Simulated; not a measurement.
**Screening candidate structures of YLu2O4**

All numbers below come from an electronic-structure code, DFT PBE, scalar-relativistic, plane waves, PAW. The screen uses 420 eV, coarse Γ-centred meshes (up to 0.6 Å⁻¹ on the start cell), Gaussian smearing of 0.2 eV, tolerances of 0.08 eV/Å and 0.8 GPa and 16 steps at most, with the symmetry of each start kept. No spin polarisation. Energies are free energies per atom, good to about 0.1 eV/atom between metallic cells, end volumes are rough, and groups of ends are read at 0.1 Å.

The candidates are structure types from databases with the species swapped, cells proposed by chemical analogy and random cells on Wyckoff sites, with guessed sizes.

```
 #                    made from                              sites  V start (Å³/atom)
 1         NaNb2Se4 cell (P3m1)  Y 1a; Lu 1b, 1a; O 1c, 1c, 1c, 1c               15.0
 2        Li2MnF4 cell (I4/mmm)              Y 2a; Lu 4d; O 4e, 4c               14.9
 3         random sites (P-4m2)              Y 1a; Lu 1d, 1b; O 4k               14.7
 4  proposed by analogy (Fd-3m)                Y 8a; Lu 16d; O 32e               14.6
 5          random sites (R-3m)              Y 3a; Lu 6c; O 6c, 6c               18.0
 6          random sites (Amm2)                  Y 2b; Lu 4c; O 8f               18.4
 7         random sites (P-3m1)              Y 1a; Lu 2d; O 3e, 1b               17.3
 8        Sr2IrO4 cell (I4/mmm)              Y 2a; Lu 4e; O 4c, 4e               13.3
 9        random sites (P6/mmm)              Y 1a; Lu 2c; O 3g, 1b               17.6
10         random sites (P-3m1)              Y 1b; Lu 2d; O 1a, 3e               15.3
11        La2MnSb4 cell (P-4m2)          Y 1b; Lu 2g; O 2g, 1c, 1d               16.1
12          random sites (Cmm2)          Y 2b; Lu 4c; O 4c, 2b, 2a               15.6
13           random sites (P-1)          Y 1d; Lu 2i; O 1c, 2i, 1f               15.2
14          random sites (P6mm)              Y 1a; Lu 2b; O 3c, 1a               16.8
15  proposed by analogy (P-3m1)              Y 1a; Lu 2d; O 2d, 2c               14.6
16       LuTi2Ga4 cell (I4/mmm)                  Y 2a; Lu 4d; O 8h               14.5
17        random sites (P6/mmm)              Y 1b; Lu 2d; O 3f, 1a               17.8
18   proposed by analogy (Pbam)              Y 2a; Lu 4h; O 4g, 4h               14.6
19        random sites (I4/mmm)                  Y 2a; Lu 4e; O 8j               15.7
20        random sites (P6/mmm)              Y 1b; Lu 2e; O 3g, 1a               18.9
21         Rb2CrCl4 cell (C2/m)              Y 2a; Lu 4i; O 4e, 4i               14.6
22          random sites (Cmmm)              Y 2c; Lu 4i; O 4g, 4j               18.3
23          random sites (Fmmm)              Y 4b; Lu 8f; O 8e, 8c               18.7
24          LiMn2O4 cell (P2/m)          Y 1a; Lu 1g, 1f; O 2m, 2n               15.8
25          random sites (Cmmm)          Y 2c; Lu 2a, 2b; O 4e, 4f               17.8
26   proposed by analogy (R-3m)              Y 3a; Lu 6c; O 6c, 6c               14.6
27          random sites (Immm)                  Y 2c; Lu 4i; O 8k               18.9
28        random sites (P4/mmm)          Y 1a; Lu 2h; O 1d, 1c, 2f               14.8
29          random sites (P4/m)                  Y 1b; Lu 2f; O 4k               18.5
30        Gd2CuO4 cell (I4/mmm)              Y 2a; Lu 4e; O 4d, 4c               13.1
```

**Question.** Which candidates end lowest after the short relaxation, and how do the others rank?

**Answer.** The lowest end has space group R-3m (No. 166) and 15.5 Å³/atom; only candidate 26 reaches it. The lowest start before relaxing, candidate 4, ends close behind. 4 other ends lie within 0.1 eV/atom of it, so the top isn't resolved yet.

| # | E start (eV/atom) | E end (eV/atom) | end group | V end (Å³/atom) | finished | same end as |
| --- | --- | --- | --- | --- | --- | --- |
| 26 | 0.06 | 0.00 | R-3m | 15.5 | yes | - |
| 15 | 0.56 | 0.03 | P-3m1 | 17.1 | yes | - |
| 4 | 0.06 | 0.04 | Fd-3m | 15.3 | yes | - |
| 18 | 0.28 | 0.06 | Pbam | 13.7 | yes | - |
| 6 | 2.36 | 0.09 | P4/mmm | 18.3 | stopped early | - |
| 24 | 0.15 | 0.10 | P2/m | 15.0 | yes | - |
| 2 | 0.20 | 0.17 | I4/mmm | 14.3 | yes | - |
| 13 | 3.40 | 0.27 | P-1 | 14.9 | stopped early | - |
| 12 | 3.83 | 0.28 | P4mm | 19.4 | yes | - |
| 21 | 1.18 | 0.35 | C2/m | 17.1 | stopped early | - |
| 1 | 0.92 | 0.36 | P3m1 | 16.9 | yes | - |
| 30 | 0.69 | 0.40 | I4/mmm | 14.8 | yes | - |
| 22 | 2.41 | 0.40 | Cmmm | 14.7 | stopped early | - |
| 11 | 2.22 | 0.41 | P-4m2 | 16.0 | yes | - |
| 8 | 1.11 | 0.56 | I4/mmm | 15.8 | yes | - |
| 7 | 1.96 | 0.60 | P-3m1 | 16.2 | stopped early | - |
| 5 | 4.95 | 0.61 | R-3m | 13.8 | stopped early | - |
| 14 | 1.25 | 0.62 | P6mm | 17.5 | yes | - |
| 29 | 3.59 | 0.63 | P4/mmm | 23.0 | yes | - |
| 23 | 2.19 | 0.63 | I4/mmm | 16.4 | yes | - |
| 16 | 1.59 | 0.80 | I4/mmm | 14.2 | yes | - |
| 25 | 2.93 | 0.98 | P4/mmm | 18.2 | yes | - |
| 10 | 5.36 | 1.02 | P-3m1 | 18.5 | stopped early | - |
| 17 | 4.41 | 1.35 | P6/mmm | 16.5 | yes | - |
| 9 | 4.35 | 1.35 | P6/mmm | 16.5 | yes | 17 |
| 27 | 2.69 | 1.38 | I4/mmm | 19.4 | yes | - |
| 28 | 5.25 | 1.58 | P4/mmm | 24.3 | yes | - |
| 19 | 2.14 | 1.80 | I4/mmm | 21.2 | yes | - |
| 3 | 3.41 | 2.20 | P-4m2 | 15.4 | yes | - |
| 20 | 2.89 | 2.27 | P6/mmm | 28.2 | yes | - |

Energies count from the lowest end; groups are read at 0.1 Å. Cells stopped early, at the step cap or the time limit, are upper bounds. Ends are matched loosely, so a merged end can be a slightly distorted copy, and ends listed apart can be strained forms of one structure.

The runs shown took about 64 CPU minutes on Arm Neoverse V2, a shared host. Some candidate types were left out of the draw beforehand, so a known form may be missing.
